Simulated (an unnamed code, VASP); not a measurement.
Given: the input of a run of the unnamed code on CoO.

File input.yaml:

```yaml
crystal:
  lattice:
    - [2.57052631, 0.0, 0.0]
    - [0.0, 2.57052631, 0.0]
    - [0.0, 0.0, 2.57052631]
  atoms:
    - { symbol: Co, position: [0.012804, 0.002727, -0.003641], spin: 2.0 }
    - { symbol: O, position: [0.483874, 0.502253, 0.500361] }
hamiltonian:
  xc: pbe
  pseudopotentials: { kind: paw }
magnetization:
  spin_polarized: true
kpoints:
  mp_grid: { grid: [10, 10, 10] }
scf:
  occupations: { method: fermi_dirac, width: 0.05 }
output:
  forces: true
  stress: true
  eigenvalues: true
```

Potentials or basis: unnamed-code PAW.

Command:

```bash
$ dft run input.yaml --threads 1 --pin off --max-ram 3584MiB --backend cpu --events-out ev --progress --plain --runs-dir out
```

Problem. Translate it to VASP 6.6.1. Potentials there: VASP PAW PBE potentials, release 64 (Co, O).

Solution. As run (the cutoff follows the program's own potentials):

Contents of INCAR:

```
PREC = Accurate
ENCUT = 520
EDIFF = 1E-7
ISMEAR = -1
SIGMA = 0.05
LREAL = False
LASPH = True
NELM = 150
ALGO = Normal
ISIF = 2
LWAVE = False
LCHARG = True
ISPIN = 2
MAGMOM = 2 0
LORBIT = 11
LMAXMIX = 4
GGA = PE
LELF = True
LVHAR = True
NBANDS = 18
```

Contents of KPOINTS:

```
Automatic mesh
0
Gamma
  10 10 10
```

The input POSCAR:

```
CoO
1.0
    2.5705263100      0.0000000000      0.0000000000
    0.0000000000      2.5705263100      0.0000000000
    0.0000000000      0.0000000000      2.5705263100
Co O
1 1
Direct
    0.0128040000      0.0027270000     -0.0036410000
    0.4838740000      0.5022530000      0.5003610000
```

Potentials or basis: VASP PAW PBE potentials, release 64 (Co, O).

Run with:

```console
$ cat potpaw_PBE.64/Co/POTCAR potpaw_PBE.64/O/POTCAR > POTCAR
$ mpirun -np 1 vasp_std > vasp.out
```

Both were run:

|  | VASP | unnamed code | unnamed code less VASP |
| --- | --- | --- | --- |
| gap on the k mesh at the Fermi level (eV) | none | none | - |
| pressure (GPa) | 11.6 | 12.1 | +0.55 |
| largest component of the traceless stress (GPa) | 0.13 | 0.13 | +0.001 |
| rms of the force components (eV/Å) | 0.014 | 0.010 | -0.0043 |
| net moment per atom (μB) | 1.50 | 1.50 | 0.000 |
| size of the moment on the site where the two differ most (μB) | 2.49 | 2.47 | -0.022 |

Site moments also hang on the region over which each program counts them. Atom by atom the forces differ by 0.004 eV/Å (rms over components). A gap of «none» marks a metal or a gap that the smearing closes. The functional is the same, so the differences come from potentials, cutoffs and numerics. The two sets of potentials don't hold the same shells in valence.

Caveats: a cell with one magnetic atom can't hold antiferromagnetic order, which such compounds often take; semilocal functionals often make such compounds metallic where correlation or magnetic order opens a gap, which also shifts bond lengths; the pressure holds a Pulay correction of +0.8 GPa for the finite cutoff (unnamed code).

How long it took:

- unnamed code: 34 s of wall time on 1 thread of an Intel Xeon at 2.3 GHz, started by `dft run input.yaml --threads 1 --pin off --max-ram 3584MiB --backend cpu --events-out ev --progress --plain --runs-dir out`.

Each run was timed once on a host shared with other jobs, which can slow it. A run may also have computed things that aren't shown. The unnamed code was a development build. These times show the scale of the cost.
